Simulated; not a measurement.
# From formation energies to a reaction energy: Zn2Cd3S5

These are results of DFT PBE, scalar-relativistic, plane waves, PAW, not measurements. Settings: cutoff 420 eV, Γ-centred meshes spaced at most about 0.3 Å⁻¹ (2π included), Gaussian smearing. No spin polarisation.

The zero of energy is the elements' standard structures at the same level; no fitted shifts are applied.

Temperature and zero-point effects are left out. The reference form of S is held partly by dispersion forces, which this level lacks.

A trial structure of Zn2Cd3S5 (reached from: Zn and Cd ordered on zinc blende sites; relaxed: space group I-4m2 (No. 119), a = 4.035 Å, c = 28.918 Å) has a formation energy of -0.708 eV/atom. At its composition the lowest mixture among the elements and 10 reference phases computed alike (others may be missing) consists of these:

```tsv
phase	source	ΔE_f (eV/atom)
CdS (P6_3mc)	COD	-0.660
ZnS (F-43m)	COD	-0.822
```

Task: Write the balanced decomposition and find its energy per atom, per formula unit and per mole of formula units.

Result: Balancing Zn, Cd and S gives Zn2Cd3S5 → 3 CdS + 2 ZnS. The left side holds 10 atoms, and the products take 6/10 (CdS) and 4/10 (ZnS) of them. The mixture therefore lies at 6/10 × (-0.660) + 4/10 × (-0.822) = -0.725 eV/atom. The reaction energy is -0.725 − (-0.708) = -0.017 eV/atom. Times 10 atoms that is -0.170 eV per Zn2Cd3S5, and times 96.485 it is -16 kJ per mole of Zn2Cd3S5. Decomposition is downhill, so the trial structure is unstable against this mixture. A margin this small is within the errors of the functional.
